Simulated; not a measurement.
An ordered 4-atom cell of Al2SbP on the wurtzite lattice (P3m1), relaxed with r2SCAN, was run under altered settings. All numbers are computed, without spin polarisation but where a row says otherwise.

```xyz
4
Lattice="4.1041 0.0000 0.0000 -2.0520 3.5542 0.0000 0.0000 0.0000 6.7836" Properties=species:S:1:pos:R:3 pbc="T T T"
P     2.0520    1.1847    0.0103
Sb    0.0000    2.3695    3.3617
Al    2.0520    1.1847    4.4107
Al    0.0000    2.3695    0.6967
```

The base run's other keys:
```yaml
kpoints:
  mp_grid: { grid: [6, 6, 2] }
hamiltonian:
  xc: hse06
scf:
  occupations: { method: fixed }
  n_extra_bands: 5
```

It takes 16 iterations with 1943 plane waves at 420 eV and 14 k points, and leaves a mean stress of -0.26 GPa. The gap over this mesh is 0.951 eV. It ran on 4 threads of Arm Neoverse V2, with other jobs on the host.

Outcomes, with energy and stress as changes against the base:
```tsv
setting	outcome	ΔF (meV/atom)	Δ mean stress (GPa)	gap on the mesh (eV)	iterations	wall time
PBE hybrid, exx coeff 0.5, unscreened	converged	–	-1.5	2.972	22	25 s
PBE hybrid, exx coeff 0.4, unscreened	converged	–	-1.0	2.408	21	25 s
PBE hybrid, exx coeff -0.2, omega 0.3 1/Å	refused	–	–	–	–	0.02 s
scf.occupations: gaussian 0.001	converged	0.0	0.0	0.951	16	21 s
```
A dash marks a value that wasn't obtained or can't be compared. Stress is positive in compression. The base took 20 s. The base's mesh is coarse for a hybrid, so its own values aren't converged.

- PBE hybrid, exx coeff 0.5, unscreened. That is 50 % exact exchange, at all ranges, against HSE06's 25 % screened at 0.208 1/Å. The mean stress moves by -1.5 GPa and the gap on the mesh by +2.021 eV (to 2.972). Totals of different functionals aren't comparable.
- PBE hybrid, exx coeff 0.4, unscreened. That is 40 % exact exchange, at all ranges, against HSE06's 25 % screened at 0.208 1/Å. The mean stress moves by -1.0 GPa and the gap on the mesh by +1.457 eV (to 2.408). Totals of different functionals aren't comparable.
- PBE hybrid, exx coeff -0.2, omega 0.3 1/Å. The program doesn't start. Error: invalid value for `hamiltonian.xc.exx.coeff`: must be finite and in (0, 1]; got -0.2

Within 1 meV an atom, 0.1 GPa and 0.005 eV of the base stay: scf.occupations: gaussian 0.001.

No spin-orbit coupling is included; it can move band edges with weight on the heavy atoms by tenths of an eV.

The program warns that its thresholds are loose for a hybrid's stress.

The meshes of the hybrids are coarse, so their gaps aren't converged to the digits shown.
